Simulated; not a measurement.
Two states of NiF$_{2}$

```
CELL_PARAMETERS angstrom
4.73136 0.00000 0.00000
0.00000 4.73136 0.00000
0.00000 0.00000 3.11017
ATOMIC_POSITIONS crystal
Ni 0.00000 0.00000 0.00000
Ni 0.50000 0.50000 0.50000
F 0.30400 0.30400 0.00000
F 0.69600 0.69600 0.00000
F 0.80400 0.19600 0.50000
F 0.19600 0.80400 0.50000
```

Single point with PBE, with U_eff = 2.46 eV on Ni d (all-electron-ortho-atomic projectors). Cutoff 420 eV, PAW datasets, 5×5×8 Γ-centred k mesh, fermi-dirac filling (width 0.0725 eV).

State A: Ni1 up, Ni2 up (collinear spin). State B: Ni1 up, Ni2 down (collinear spin).

Task: Which state is lower, and how do they differ?

Result: State B is lower by 11.7 meV an atom at zero smearing.

```json
{"state": "A", "free energy (meV/atom)": "11.7", "largest moment in a small sphere (μB)": "1.72", "net moment (μB/cell)": "4.00", "gap on mesh (eV)": "2.55", "pressure (GPa)": "0.7", "largest force (eV/Å)": "0.00"}
{"state": "B", "free energy (meV/atom)": "0.0", "largest moment in a small sphere (μB)": "1.69", "net moment (μB/cell)": "0.00", "gap on mesh (eV)": "3.10", "pressure (GPa)": "0.3", "largest force (eV/Å)": "0.02"}
```

Origin: a known structure type with other elements, at an estimated volume, so it need not be a known compound. Caveats: gaps of Fe, Co and Ni magnets come out low on these datasets; an odd or shifted mesh can miss the band edges, so this level's true gap may be smaller.

Time and hardware: of two timed runs behind this (inputs of 6 atoms), the shorter took 41 s of wall time and the longer 50 s, on one thread (processor not recorded). The program was a development build.
